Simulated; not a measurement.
Levels of theory for CsH (NiAs type)

All numbers come from an electronic-structure code. Values at 0 K without nuclear motion; no magnetic order is allowed, and the phase may be a hypothetical one.

CsH (NiAs type), relaxed with r2SCAN. The symmetry is P6_3/mmc (No. 194, hexagonal); conventional cell a = 4.368 Å, c = 7.849 Å, 32.43 Å³ an atom. Around Cs lie 6 H at 3.20 Å; around H lie 6 Cs at 3.20 Å.

```cif
data_structure
_symmetry_space_group_name_H-M 'P 1'
_symmetry_Int_Tables_number 1
_cell_length_a 4.3682
_cell_length_b 4.3682
_cell_length_c 7.8491
_cell_angle_alpha 90.000
_cell_angle_beta 90.000
_cell_angle_gamma 120.000
_cell_volume 129.71
loop_
_atom_site_label
_atom_site_type_symbol
_atom_site_fract_x
_atom_site_fract_y
_atom_site_fract_z
_atom_site_occupancy
Cs1 Cs 0.00000 0.00000 0.00000 1
Cs2 Cs 0.00000 0.00000 0.50000 1
H1 H 0.33333 0.66667 0.25000 1
H2 H 0.66667 0.33333 0.75000 1
```

Relaxed lattice by functional, symmetry kept:
```csv
functional,k mesh,a (Å),c (Å),volume (Å³/atom)
PBE,6×6×4,4.418,7.894,33.36
r2SCAN,6×6×4,4.368,7.849,32.43
PBEsol,6×6×4,4.286,7.688,30.58
LDA,6×6×4,4.168,7.515,28.27
HSE06,6×6×2,4.398,7.854,32.89
```

Band edges at fixed r2SCAN geometry:
```tsv
level	k mesh	gap (eV)	kind	edges	least direct gap (eV)	rough cost
LDA	12×12×4	1.94	direct	M	1.94	8 core-seconds
PBE	12×12×4	2.29	direct	M	2.29	11 core-seconds
PBE+SOC	12×12×4	2.29	direct	M	2.29	50 core-seconds
r2SCAN	12×12×4	2.60	direct	M	2.60	18 core-seconds
HSE06	6×6×2	3.21	direct	M	3.21	2.5 core-minutes
HSE06+SOC	6×6×2	3.21	direct	M	3.21	17 core-minutes
DDH-PBE0	6×6×2	4.42	direct	M	4.42	3 core-minutes
PBE0	6×6×2	3.92	direct	M	3.92	2.5 core-minutes
G0W0@PBE (387 empty bands, 120 eV, 6×6×2)	6×6×2	4.11	–	M (mesh)	–	9 core-minutes
```
PBE: smearing of 0.02 eV; the others have fixed occupations.
Wave cutoffs: 420 eV, 500 eV (r2SCAN).
The G0W0 gap is PBE's gap over the path plus the quasiparticle shift read on the mesh. No extrapolation in bands, cutoff or mesh was made for G0W0.
Costs come from shared machines and give only the order; PBE's includes the band path. The runs had 2 threads of Arm Neoverse V2 (shared host).

HSE06 gives a direct gap of 3.21 eV at M. Spin-orbit coupling changes the PBE gap by -0.001 eV, to 2.29 eV. Spin-orbit coupling changes the HSE06 gap by -0.002 eV, to 3.21 eV.

Taking G0W0@PBE (387 empty bands, 120 eV, 6×6×2), 4.11 eV, as the yardstick (a computed one, not at the basis limit), PBE0 comes nearest, -0.19 eV off, at about 8 times r2SCAN's rough cost; G0W0 itself took about 30 times r2SCAN's rough cost. The others: DDH-PBE0 +0.31, HSE06 -0.90, r2SCAN -1.51, PBE -1.82, LDA -2.18 eV. The yardstick's own error is a tenth of an eV or more. r2SCAN covers 34 % of the step from PBE to HSE06, while HSE06 needs about 8 times r2SCAN's rough cost (on a coarser mesh). For gaps to 0.1 eV, spin-orbit coupling (up to 0.002 eV on HSE06's least or direct gap) can be left out. All these functionals give a gap of the same kind, direct.

r2SCAN (ground state on 6×6×4): The clamped-ion dielectric constant comes out as 2.85 along x and y, 2.95 along z. Born charges, averaged over directions: Cs +1.11, H -1.11 e. PBE (ground state on 6×6×4): The clamped-ion dielectric constant comes out as 3.03 along x and y, 3.17 along z. Born charges, averaged over directions: Cs +1.13, H -1.13 e.

On the PBEsol cell (a = 4.286 Å, c = 7.688 Å), with PBEsol: All optical modes at Γ are real, from 27 to 714 cm⁻¹ without the longitudinal term; this says nothing of other wave vectors. The long-range field leaves the highest mode where it is. The electronic dielectric tensor ε∞ is 3.26 along x and y, 3.38 along z. With the ions relaxed, ε⁰ is 10.3 along x and y, 9.5 along z. Born charges, averaged over directions: Cs +1.13, H -1.13 e.

Only the levels marked +SOC include spin-orbit coupling.
